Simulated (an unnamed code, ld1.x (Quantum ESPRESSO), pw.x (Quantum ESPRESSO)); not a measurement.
pw.x on diamond Ca: one setting changed

Potential: PAW, ld1.x (Quantum ESPRESSO) 7.5, PBE; core [Ne], reference 3s2 3p6 3d0 4s1.5 4p0; waves: 3s (bound): rcut 1.50, rcutus 1.65 bohr; 4s (bound): rcut 1.50, rcutus 1.65 bohr; 3p (bound): rcut 1.95, rcutus 2.45 bohr; 4p (bound, empty): rcut 1.95, rcutus 2.45 bohr; 3d (bound, empty): rcut 2.25, rcutus 2.60 bohr; 3d channel at 0.05 Ry: rcut 2.25, rcutus 2.60 bohr; local part: all-electron potential smoothed inside 2.40 bohr (lloc = -1); core correction: Bessel-smoothed model core inside 1.40 bohr; augmentation: PSQ, inside the norm-conserving radii.

The reference run (k-mesh 8³, cutoffs 40/320 Ry, Fermi–Dirac 0.01 Ry, mixing_beta 0.4, conv_thr 1e-9, no spin) gives -0.01 GPa at 79.425 Å³/atom, where all-electron LAPW gives -0.00 GPa. This run, with its own iteration cap, changes input_dft to pbee, a wrong or extreme entry chosen on purpose.

```
&control
  calculation='scf', prefix='x', pseudo_dir='./', outdir='./tmp', tstress=.true., disk_io='none'
/
&system
  ibrav=0, nat=2, ntyp=1, ecutwfc=40, ecutrho=320, nbnd=18,
  occupations='smearing', smearing='fd', degauss=0.01, input_dft='pbee'
/
&electrons
  conv_thr=1e-09, mixing_beta=0.4, electron_maxstep=70
/
ATOMIC_SPECIES
Ca 1.0 Ca.UPF
CELL_PARAMETERS angstrom
  0.00000000 4.29852121 4.29852121
  4.29852121 0.00000000 4.29852121
  4.29852121 4.29852121 0.00000000
ATOMIC_POSITIONS crystal
Ca 0.0000 0.0000 0.0000
Ca 0.2500 0.2500 0.2500
K_POINTS automatic
8 8 8 0 0 0
```

```bash
pw.x < Ca.scf.in > Ca.scf.out
```

How does the run end?

It converges in 28 iterations; the free energy moves by +927.45 eV/atom and the pressure by +7.05 GPa. The name is a misspelling that pw.x reads only in part, so most of exchange and correlation is missing and the result is not meaningful.

```
Exchange-correlation= PBEE
     Message from routine setup:
     using ibrav=0 with symmetry is DISCOURAGED, use correct ibrav instead
     lattice parameter (alat)  =      11.4877  a.u.
     unit-cell volume          =    1071.9729 (a.u.)^3
     number of electrons       =        20.00
     number of Kohn-Sham states=           18
     kinetic-energy cutoff     =      40.0000  Ry
     charge density cutoff     =     320.0000  Ry
     scf convergence threshold =      1.0E-09
     Exchange-correlation= PBEE
     number of k points=    29  Fermi-Dirac smearing, width (Ry)=  0.0100
     iteration #  1     ecut=    40.00 Ry     beta= 0.40
     total energy              =    -128.78440659 Ry
     estimated scf accuracy    <      10.50212535 Ry
     iteration #  2     ecut=    40.00 Ry     beta= 0.40
     total energy              =    -130.33164412 Ry
     estimated scf accuracy    <       0.35862912 Ry
     iteration #  3     ecut=    40.00 Ry     beta= 0.40
     total energy              =    -130.55071979 Ry
     estimated scf accuracy    <       0.06493054 Ry
     iteration #  4     ecut=    40.00 Ry     beta= 0.40
     total energy              =    -130.55946027 Ry
     estimated scf accuracy    <       0.02620899 Ry
     iteration #  5     ecut=    40.00 Ry     beta= 0.40
     total energy              =    -130.56195790 Ry
     estimated scf accuracy    <       0.01322498 Ry
     iteration #  6     ecut=    40.00 Ry     beta= 0.40
     total energy              =    -130.56307353 Ry
     estimated scf accuracy    <       0.00138699 Ry
     [... 16 iterations left out ...]
     iteration # 23     ecut=    40.00 Ry     beta= 0.40
     total energy              =    -130.56350957 Ry
     estimated scf accuracy    <       0.00000041 Ry
     iteration # 24     ecut=    40.00 Ry     beta= 0.40
     total energy              =    -130.56350951 Ry
     estimated scf accuracy    <       0.00000040 Ry
     iteration # 25     ecut=    40.00 Ry     beta= 0.40
     total energy              =    -130.56350944 Ry
     estimated scf accuracy    <       0.00000019 Ry
     iteration # 26     ecut=    40.00 Ry     beta= 0.40
     total energy              =    -130.56350946 Ry
     estimated scf accuracy    <          1.1E-09 Ry
     iteration # 27     ecut=    40.00 Ry     beta= 0.40
     total energy              =    -130.56350948 Ry
     estimated scf accuracy    <       0.00000001 Ry
     iteration # 28     ecut=    40.00 Ry     beta= 0.40
     the Fermi energy is     8.0996 ev
!    total energy              =    -130.56350948 Ry
     estimated scf accuracy    <          4.2E-10 Ry
     smearing contrib. (-TS)   =      -0.01075718 Ry
     The total energy is F=E-TS. E is the sum of the following terms:
     one-electron contribution =    -102.55601820 Ry
     hartree contribution      =      44.45021386 Ry
     xc contribution           =      -0.30440174 Ry
     ewald contribution        =     -66.31514945 Ry
     one-center paw contrib.   =      -5.82739676 Ry
     convergence has been achieved in  28 iterations
          total   stress  (Ry/bohr**3)                   (kbar)     P=       70.35
     Message from routine punch:
     Nothing written, as per user request (disk_io='none')
```

The run took about 2.7 min on one core of a shared host (Neoverse-V1, 64 threads, 495 GiB, load 14).
